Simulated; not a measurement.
**Notes on CuGeW**

```
CELL_PARAMETERS angstrom
-0.02183 3.20746 -0.02364
3.18723 -0.02183 0.01032
1.56997 1.62198 -3.96074
ATOMIC_POSITIONS crystal
Ge 0.33338 0.32174 0.35200
Cu 0.68014 0.66603 0.67556
W 0.99752 0.01451 0.99591
```

Method: r2SCAN, no spin polarisation; PAW, plane waves to 500 eV, 6×6×5 (shifted by 0, 0.5, 0 steps) mesh, methfessel-paxton occupations (width 0.2328 eV), atoms fixed.

(1) Is it stable against the elements?

(2) What does the stress say?

(3) Which atom feels the largest force, and which way?

(4) Is there a gap?

(5) Describe some of the short contacts.

(6) Give the Bader charges.

Origin: a cell with a point defect, so it need not be a known compound. Caveats: many states at the Fermi level without spin polarisation, so a magnetic state may lie lower; the k mesh is coarse if the cell is a metal; wide smearing.

## Answers

(1) 0.65 eV an atom against the elements' usual phases (free molecules for gases, crystals otherwise, with no correction for O₂ or N₂), so at this geometry it isn't bound against them. Relaxing would lower it.

(2) The pressure is 13.4 GPa (compression positive), so with the atoms held at these fractions the cell would first expand; the forces are large, so a full relaxation may end otherwise. The principal stresses 9.9, 11.3, 19.1 GPa differ, so its shape would change too.

(3) The largest is on W3: 1.23 eV/Å, components (-0.31, 0.56, -1.04). It makes 147° with the line to a nearest neighbour, Ge1 at 2.55 Å, pointing away from it.

(4) It is a metal, with about 3.6 states/eV a cell as the mean within 0.25 eV of the Fermi level, mostly W d (58 %), Ge p (14 %) and Cu d (13 %).

(5) Ge–W at 2.55 Å: least valence density 0.50 e/Å³ and ELF 0.54 there. Ge–Cu at 2.55 Å: least valence density 0.32 e/Å³ and ELF 0.30 there. Cu–W at 2.56 Å: least valence density 0.38 e/Å³ and ELF 0.30 there. Both are smooth PAW fields, read partly inside the augmentation spheres.

(6) Bader charges in e: Cu -0.11, Ge -0.25, W +0.36. In the mean W gives up most and Ge takes most, against the order of Pauling's electronegativities.

Cost: the run behind this (3 atoms in its input) took 43 s of wall time on 2 threads (processor not recorded). The program was a development build.
